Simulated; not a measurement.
Run, Sr2IrO3

Input file of the program:

```yaml
crystal:
  lattice:
    - [2.515332, 2.577068, 0.0]
    - [2.515332, -2.577068, 0.0]
    - [1.591864, 0.0, -11.255454]
  atoms:
    - { symbol: Sr, position: [0.433, 0.433, 0.728] }
    - { symbol: Sr, position: [0.567, 0.567, 0.272] }
    - { symbol: O, position: [0.0, 0.0, 0.657] }
    - { symbol: O, position: [0.0, 0.0, 0.343] }
    - { symbol: Ir, position: [0.0, 0.0, 0.5] }
    - { symbol: O, position: [0.5, 0.5, 0.5] }
  symmetry: { tolerance: 0.0003 }
kpoints:
  mp_grid: { grid: [9, 9, 3], shift: [0, 0, 0] }
  band_path:
    path:
      - [0.0, 0.0, 0.0]
      - [0.5, -0.5, 0.0]
      - [0.5, -0.5, -0.5]
      - [0.0, 0.0, -0.5]
      - [0.0, 0.0, 0.0]
      - [0.0, -0.5, -0.5]
      - [0.0, 0.0, 0.0]
      - [0.0, -0.5, 0.0]
    npoints: 8
magnetization:
  spin_polarized: false
scf:
  occupations: { method: fermi_dirac }
  lower_state_search: "off"
  max_iter: 200
hamiltonian:
  pseudopotentials: { kind: paw }
  xc: r2scan
basis:
  ecutwfc: 500
  fft_grid_basis: typed
output:
  forces: true
  stress: true
  eigenvalues: true
  bader: true
  populations: true
  elf: true
  write_potential: true
  volumetric_format: npy
  dos:
    e_range: [-12, 8]
    de: 0.05
    projected: { site_lists: { Ir: [Ir], O: [O], Sr: [Sr] } }
checkpoint:
  read: saved_state
```

The run starts from an earlier solution of this cell. 

Output (shortened):

```
Pseudopotentials: kind: paw
Pseudopotential: Sr, paw, valence charge 10, recommended cutoff 500 eV (meta_gga), Sr.paw
Pseudopotential: O, paw, valence charge 6, recommended cutoff 500 eV (meta_gga), O.paw
Pseudopotential: Ir, paw, valence charge 17, recommended cutoff 500 eV (meta_gga), Ir.paw
Functional definition: r2SCAN
  exchange = r2scan_x(k0 = k0, k1 = k1, a1 = a1)
  correlation = r2scan_c
Crystal: 6 atoms, lattice volume = 145.920 Å³
Basis set: ecut = 500 eV, 3725 PW (Γ), exchange–correlation on 108×108×360 points (64 copies of the dense FFT grid, shifted against one another)
Bands: 34, of which v1, the nominal top of the filled ones, is band 28 counted from 1 (27 counted from 0)
Symmetry: 4 space group operations
Space group: C2/m (ITA 12), of the structure as read, at distance tolerance 1.6e-3 Å
k-points: 70 of 243
Initial density: read from a saved state, or passed on in memory by an earlier SCF of this step, an earlier step, the calling program or the single point that the run made first
Functional: x = r2scan, c = r2scan; τ floored in thin density (d = 2e-4 eV/Å³)
SCF iter   1: F=-20763.8219 eV  Δρ=3.40e-3  dr2=2.20e-2  dr2_τ=9.30e-3
SCF iter   2: F=-20763.8387 eV  Δρ=2.19e-3  dr2=6.30e-3  dr2_τ=5.38e-4
SCF iter   3: F=-20763.8405 eV  Δρ=1.24e-3  dr2=2.80e-3  dr2_τ=1.59e-4
SCF iter   4: F=-20763.8418 eV  Δρ=4.96e-4  dr2=7.13e-4  dr2_τ=3.40e-5
SCF iter   5: F=-20763.8423 eV  Δρ=2.73e-4  dr2=1.34e-4  dr2_τ=5.62e-6
SCF iter   6: F=-20763.8425 eV  Δρ=2.16e-4  dr2=1.16e-4  dr2_τ=1.14e-6
SCF iter   7: F=-20763.8425 eV  Δρ=1.17e-4  dr2=3.21e-5  dr2_τ=6.65e-7
SCF iter   8: F=-20763.8426 eV  Δρ=2.51e-5  dr2=3.68e-6  dr2_τ=2.05e-7
SCF iter   9: F=-20763.8426 eV  Δρ=8.24e-6  dr2=2.99e-7  dr2_τ=1.10e-8
SCF iter  10: F=-20763.8426 eV  Δρ=3.06e-6  dr2=1.76e-8  dr2_τ=9.73e-10
Free energy (F): -20763.8426 eV
Harris-Foulkes:  -20763.8426 eV  (|F-HF|=8.16e-9)
Internal energy: -20763.5931 eV  (E = F + TS)
E sigma→0 (E₀):  -20763.7178 eV
Entropy (-TS):   -0.2495 eV (-41.585 meV/atom)
Fermi energy:    7.1753 eV
--- Stress (GPa, compression-positive) ---
       -3.8926       0.0000      -2.9543
        0.0000      -5.2431       0.0000
       -2.9543       0.0000      12.2014
  P = ⅓ Tr σ = 1.0219 GPa (10.219 kbar)
```

Origin: a known structure type with other elements, at an estimated volume, so it need not be a known compound. Caveats: many states at the Fermi level without spin polarisation, so a magnetic state may lie lower; atoms or cell far from equilibrium.

Run time: the run behind this (6 atoms in its input) took 68 s on one thread (processor not recorded). The program was a development build.
